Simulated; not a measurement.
## LaP in the zincblende structure

The computed numbers are results of r²SCAN, scalar-relativistic (no spin polarisation) in a plane-wave PAW code at 500 eV, 6×6×6 k-mesh, Gaussian smearing of 0.05 eV. The datasets are the program's generated set soft_2.

```xyz
2
Lattice="0.0000 3.3164 3.3164 3.3164 0.0000 3.3164 3.3164 3.3164 0.0000" Properties=species:S:1:pos:R:3 pbc="T T T"
La    0.0000    0.0000    0.0000
P     1.6582    1.6582    1.6582
```

This is a trial structure; measured cells of the compound in the Crystallography Open Database are in space group Fm-3m (rock salt).

The run above is the reference. The same cell was run again with other input settings; several of them aren't fit for production, so the rows show the settings' effect and aren't properties of the material.

| keys changed | outcome | ΔE (meV/atom) | P (GPa) | gap on the mesh (eV) | cell moment (μB) | largest force component (eV/Å) | SCF iterations | rough core-seconds | new warnings |
| --- | --- | --- | --- | --- | --- | --- | --- | --- | --- |
| none (reference) | converged | 0.0 | 0.0 | 1.77 | – | 0.000 | – | – | – |
| hamiltonian.dispersion: "d4"; hamiltonian.hubbard: {"sites": [{"species": "La", "l": "f", "u_eff": 3.0}], "double_counting": "fll"} | converged | – | 0.0 | 1.71 | – | 0.000 | 8 | 7 | – |
| scf.occupations.width: 0.05 → 0.001; hamiltonian.pseudopotentials: {"kind": "paw", "source": "jth"}; scf.mixing.preconditioner: "ldos" | converged | – | 0.1 | 1.76 | – | 0.000 | 7 | 5 | cutoff below recommended; radial quadrature taken |
| hamiltonian.xc: "r2scan" → "pbesol"; scf.convergence.dr2_threshold: 0.0001; scf.n_extra_bands: 1 | converged | – | -1.8 | 1.46 | – | 0.000 | 6 | 2.1 | force scf threshold loose; stress scf threshold loose |
| scf.initial_density.chi_scale: 0.1; scf.eigensolver.kind: "davidson"; basis.precision: "f64" | converged | 0.0 | 0.0 | 1.77 | – | 0.000 | 10 | 7 | – |
| scf.mixing.preconditioner: "kerker" | converged | 0.0 | 0.0 | 1.77 | – | 0.000 | 7 | 5 | – |

These changes also left energy (to 0.1 meV/atom), pressure, gap, moment and forces as in the reference: crystal.symmetry: {"detect": false}.

ΔE is the energy with the smearing extrapolated to zero. It is left out where the change alters the Hamiltonian or the spin treatment. The varied runs start from atomic densities (corrected by the program's trained start where that serves), with the default search for lower states unless a row changes it.

Task: What happens with these changes: scf.occupations.method: "gaussian" → "fermi_dirac"; scf.occupations.width: 0.05 → 0.3; crystal.symmetry: {"detect": false}?

Result: outcome converged, ΔE (meV/atom) 17.8, P (GPa) 0.0, gap on the mesh (eV) 1.78, largest force component (eV/Å) 0.000, SCF iterations 7, rough core-seconds 50.

Changing scf.mixing.preconditioner only steers the path to self-consistency, so the energy stays within 0.5 meV/atom.

Other pseudopotential files need their own cutoff; where it is too low, pressure and moments show the cutoff and not the files.

1 further run (cut off, refused for memory, with changed atoms or starts, or in doubt) is left out.

Of the reference: Kohn–Sham gaps of semilocal functionals lie under measured ones, often by a third or more. Spin–orbit coupling, which matters for such heavy elements, is left out.

Hardware for the timed runs behind this: 2 threads of Arm Neoverse V2. The hosts were shared, and the program was a development build.
